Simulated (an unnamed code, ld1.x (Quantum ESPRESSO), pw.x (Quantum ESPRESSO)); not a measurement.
Equation-of-state test of one ultrasoft potential (iodine)

- Element: I
- Generator: ld1.x (Quantum ESPRESSO) 7.5
- Type: ultrasoft
- Functional: PBE
- Relativity: scalar-relativistic
- Frozen core: [Kr]
- Valence charge: 17
- Reference configuration: 4d10 5s2 5p5
- Partial waves: 5s (bound): rcut 1.60, rcutus 2.05 bohr; 5s channel at 1.2 Ry: rcut 1.60, rcutus 2.05 bohr; 5p (bound): rcut 1.60, rcutus 2.10 bohr; 5p channel at 2.85 Ry: rcut 1.60, rcutus 2.10 bohr; 4d (bound): rcut 1.40, rcutus 1.60 bohr; 4d channel at -3.2 Ry: rcut 1.40, rcutus 1.60 bohr
- Local potential: all-electron potential smoothed inside 2.00 bohr (lloc = -1)
- Core correction: none
- Augmentation charge: PSQ, radius 1.55 bohr

Atomic tests: cutoffs needed: 55 Ry and 90 Ry (the cutoffs (Ry, on a coarse ladder) from which the occupation-weighted sum of valence levels, in a spherical-Bessel basis at the reference potential, stays within 10 and 1 mRy of its value at 400 Ry); ghost test: no extra level below or beside the all-electron valence levels (s, p, d, f tested) (spherical-Bessel basis up to 400 Ry, 20 bohr box); configuration tests: 1 of 7 tests not solved or not reliable.

Crystal test: fcc I in pw.x 7.5, no spin, 11³ k-points, Fermi–Dirac smearing 0.01 Ry, cutoffs 110/880 Ry. The lattice is a test structure that the element need not adopt, and mesh and smearing are coarse.

pw.x input:

```
&control
  calculation='scf', prefix='x', pseudo_dir='./', outdir='./tmp', tstress=.true., disk_io='none'
/
&system
  ibrav=0, nat=1, ntyp=1, ecutwfc=110, ecutrho=880, nbnd=17,
  occupations='smearing', smearing='fd', degauss=0.01
/
&electrons
  conv_thr=1e-09, mixing_beta=0.4, electron_maxstep=70
/
ATOMIC_SPECIES
I 1.0 I.UPF
CELL_PARAMETERS angstrom
  0.00000000 2.61327042 2.61327042
  2.61327042 0.00000000 2.61327042
  2.61327042 2.61327042 0.00000000
ATOMIC_POSITIONS crystal
I 0.0000 0.0000 0.0000
K_POINTS automatic
11 11 11 0 0 0
```

```bash
pw.x < I.scf.in > I.scf.out
```

Question: How does the run end?

Answer: It converges; the pressure is 0.05 GPa against -0.05 GPa from all-electron LAPW. Atomic configuration tests: 1 of 7 tests not solved or not reliable. The log shows:

```
     scf convergence threshold =      1.0E-09
     Exchange-correlation= PBE
     number of k points=    56  Fermi-Dirac smearing, width (Ry)=  0.0100
     iteration #  1     ecut=   110.00 Ry     beta= 0.40
     total energy              =    -227.93729410 Ry
     estimated scf accuracy    <       0.00061364 Ry
     iteration #  2     ecut=   110.00 Ry     beta= 0.40
     total energy              =    -227.93733631 Ry
     estimated scf accuracy    <       0.00012404 Ry
     iteration #  3     ecut=   110.00 Ry     beta= 0.40
     total energy              =    -227.93735347 Ry
     estimated scf accuracy    <       0.00000720 Ry
     iteration #  4     ecut=   110.00 Ry     beta= 0.40
     total energy              =    -227.93735479 Ry
     estimated scf accuracy    <       0.00000016 Ry
     [... 5 iterations left out ...]
     iteration # 10     ecut=   110.00 Ry     beta= 0.40
     total energy              =    -227.93735477 Ry
     estimated scf accuracy    <       0.00000001 Ry
     iteration # 11     ecut=   110.00 Ry     beta= 0.40
     total energy              =    -227.93735477 Ry
     estimated scf accuracy    <          5.5E-09 Ry
     iteration # 12     ecut=   110.00 Ry     beta= 0.40
     total energy              =    -227.93735476 Ry
     estimated scf accuracy    <          4.3E-09 Ry
     iteration # 13     ecut=   110.00 Ry     beta= 0.40
     the Fermi energy is     6.8983 ev
!    total energy              =    -227.93735476 Ry
     estimated scf accuracy    <          2.6E-10 Ry
     smearing contrib. (-TS)   =      -0.00699854 Ry
     The total energy is F=E-TS. E is the sum of the following terms:
     one-electron contribution =    -145.08403921 Ry
     hartree contribution      =      73.96027719 Ry
     xc contribution           =     -22.65034649 Ry
     ewald contribution        =    -134.15624772 Ry
     convergence has been achieved in  13 iterations
          total   stress  (Ry/bohr**3)                   (kbar)     P=        0.47
     Message from routine punch:
     Nothing written, as per user request (disk_io='none')
```

One of the runs behind this needed 3 s (wall time) on one thread (processor not recorded).
